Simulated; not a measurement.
The calculation used DFT PBE, scalar-relativistic, plane waves, PAW. Settings: cutoff 420 eV, Γ-centred meshes spaced at most about 0.3 Å⁻¹, and about 0.25 Å⁻¹ or finer for metals (2π included), Gaussian smearing. No spin polarisation in the final relaxations.

These are static total energies at zero pressure. All come from trial cells, and lower structures may exist.

**Question.** Which of these relaxed structures of Hf2Ge3 is the lowest in energy?
A. Space group Pm-3m (No. 221), cubic, a = 5.023 Å. Hf on its first site has 6 Ge at 2.51 Å; around Hf on its second site lie 12 Ge at 3.55 Å; around Ge lie 2 Hf at 2.51 Å, 4 Hf at 3.55 Å and 8 Ge at 3.55 Å.
B. Space group P-3m1 (No. 164), trigonal, a = 4.702 Å, c = 5.567 Å. Hf is surrounded by 5 Ge at 2.75–2.82 Å, 3 Hf at 3.05 Å and 3 Ge at 3.07 Å; Ge on a site of symmetry -3m is surrounded by 6 Hf at 2.80 Å and 6 Ge at 3.45 Å; Ge on a site of symmetry 3m is surrounded by 2 Hf at 2.75–2.82 Å, 3 Ge at 3.02 Å, 3 Hf at 3.07 Å and 3 Ge at 3.45 Å.
C. Space group P6/mmm (No. 191), hexagonal, a = 5.267 Å, c = 5.672 Å. Hf has 1 Hf at 2.66 Å, 6 Ge at 2.95 Å and 1 Hf at 3.01 Å; around Ge lie 4 Ge at 2.63 Å and 4 Hf at 2.95 Å.
D. Space group P6/mmm (No. 191), hexagonal, a = 5.885 Å, c = 4.254 Å. Hf has 6 Ge at 2.72 Å and 3 Hf at 3.40 Å; Ge has 4 Hf at 2.72 Å and 4 Ge at 2.94 Å.

**Answer.** D. It has space group P6/mmm (No. 191); the next, B, with space group P-3m1 (No. 164), lies 37 meV/atom higher. Counting Ge atoms around Hf (those within 1.25 times the shortest such distance or 1.15 times the sum of covalent radii), the lowest has Hf 6 and the next has Hf 8.

These runs have no spin–orbit coupling, which can matter for Hf. Cells relaxed within their symmetry can be saddle points. Some types were kept out of the candidates beforehand, so the set may lack a known form.

Time and hardware: 4 of the runs behind this (PBE cell relaxation; inputs of 5 atoms) needed 69 s to 4.8 min of wall time each, on one thread of Intel Xeon at 2.7 GHz. Launch command: `dft run input.yaml --threads 1 --pin off --max-ram 2560MiB --backend cpu --events-out ev --progress --plain --runs-dir out`. The hosts were shared, so the times are rough. The program was a development build.
